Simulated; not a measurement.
These are results of an electronic-structure code, DFT PBE, scalar-relativistic, plane waves, PAW, not measurements. All cells share a 420 eV cutoff and Γ-centred k meshes spaced at most about 0.3 Å⁻¹ (about 0.25 or finer for metals, 2π included). Spin is collinear in cells that carry moments; the others ran without spin or lost their moments.

Each guess is relaxed in cell and atoms at zero pressure, on a coarse mesh first where it starts far from rest and then on a converged one. The steps can't lower the symmetry of the start, but it can rise. Energies are static (0 K, no zero-point motion).

Two unrelaxed guesses for VSb3O:

A. (collinear spin from parallel moments)

```
CELL_PARAMETERS angstrom
4.50855 0.00000 0.00000
0.00000 4.50855 0.00000
0.00000 0.00000 4.63540
ATOMIC_POSITIONS crystal
V 0.00000 0.00000 0.10004
Sb 0.00000 0.50000 0.06422
Sb 0.50000 0.00000 0.06422
Sb 0.00000 0.00000 0.54897
O 0.50000 0.50000 0.58254
```

B. (collinear spin from parallel moments)

```
CELL_PARAMETERS angstrom
4.85463 0.00000 0.00000
0.00000 4.85463 0.00000
0.00000 0.00000 4.85463
ATOMIC_POSITIONS crystal
V 0.00000 0.00000 0.00000
Sb 0.50000 0.50000 0.00000
Sb 0.50000 0.00000 0.50000
Sb 0.00000 0.50000 0.50000
O 0.50000 0.50000 0.50000
```

Question: Where do they end, and which end is lower?

Answer: A ends lower, by 95 meV/atom. A: P4mm at 18.8 Å³/atom → P4/mmm at 25.8 Å³/atom; B: Pm-3m at 22.9 Å³/atom → Pm-3m (antiperovskite type) at 21.0 Å³/atom. Counting Sb or V atoms around O (for each partner element, those within 1.25 times its shortest distance or 1.15 times the sum of covalent radii, where it is the nearest in units of that sum or under 1.3; the shortest distance is added where it is long for a bond), the end of A has O 4 from 2.5 Å and the end of B has O 6. End of A. Conventional cell: a = 5.046 Å, c = 5.076 Å. V is surrounded by 6 Sb at 2.52–2.54 Å; Sb on a site of symmetry 4/mmm has 2 V at 2.54 Å; around O lie 4 Sb at 2.52 Å; 1 more site not described. End of B. Conventional cell: a = 4.720 Å. V is surrounded by 12 Sb at 3.34 Å; Sb has 2 O at 2.36 Å, 4 V at 3.34 Å and 8 Sb at 3.34 Å; around O lie 6 Sb at 2.36 Å.

Ends held by symmetry can be saddle points. Neither end is the lowest form computed: that has space group P-6m2 (No. 187) and lies 58 meV/atom below the better end. Even the lowest of the cells shown lies +0.05 eV/atom against the elements. These runs have no spin–orbit coupling, which can matter for Sb. No Hubbard U is applied to the 3d shell of V. The magnetic state reached may not be the lowest. Some structure types and database cells were kept out of the candidates from the start, so a known form may be missing.
